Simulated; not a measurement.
The calculation used DFT PBE, scalar-relativistic, plane waves, PAW. Settings: cutoff 420 eV, Γ-centred meshes spaced at most about 0.3 Å⁻¹ (2π included), Gaussian smearing. No spin polarisation.

These are static total energies at zero pressure.

Two relaxed structures of Be2SeO4:

A.

```yaml
crystal:
  lattice:
    - [2.97202, 0.00000, 0.00000]
    - [-0.25686, 4.42417, 0.00000]
    - [-1.17595, -0.80609, 6.51377]
  atoms:
    - { symbol: Be, position: [0.29502, 0.60912, 0.65941] }
    - { symbol: Be, position: [0.64823, 0.48620, 0.32171] }
    - { symbol: Se, position: [0.14675, 0.91566, 0.07520] }
    - { symbol: O, position: [0.12046, 0.60759, 0.22416] }
    - { symbol: O, position: [0.75563, 0.56709, 0.56461] }
    - { symbol: O, position: [0.43021, 0.70147, 0.89970] }
    - { symbol: O, position: [0.60369, 0.11288, 0.25522] }
```

B.

```yaml
crystal:
  lattice:
    - [3.02507, 0.00000, 0.00000]
    - [0.10664, 4.78162, 0.00000]
    - [1.44209, 0.58722, 4.99013]
  atoms:
    - { symbol: Be, position: [0.93595, 0.80907, 0.08605] }
    - { symbol: Be, position: [0.66092, 0.83705, 0.64288] }
    - { symbol: Se, position: [0.36627, 0.32884, 0.42175] }
    - { symbol: O, position: [0.09633, 0.89977, 0.77634] }
    - { symbol: O, position: [0.81354, 0.02346, 0.32284] }
    - { symbol: O, position: [0.45202, 0.60403, 0.14918] }
    - { symbol: O, position: [0.67497, 0.49779, 0.60096] }
```

**Question.** Which form is favoured at zero pressure, and by what margin per atom?

**Answer.** A is lower, by 74 meV/atom. A has space group P1 (No. 1), 12.2 Å³/atom and a gap of 3.50 eV on its mesh; B has space group P1 (No. 1), 10.3 Å³/atom and a gap of 2.25 eV. Counting O atoms around Be and Se (those within 1.25 times the shortest such distance or 1.15 times the sum of covalent radii, 1.27 where that leaves under three; a plus sign parts nearer from farther groups; a slash parts the counts of unlike sites), A has Be 3/4, Se 3 and B has Be 3+1/4, Se 2+1. The lower one is the more open, so pressure narrows the difference. Origin: A and B, each invented, then shaken at random and relaxed again.

Kohn–Sham gaps at this level usually fall short of measured ones. Cells relaxed within their symmetry can be saddle points.
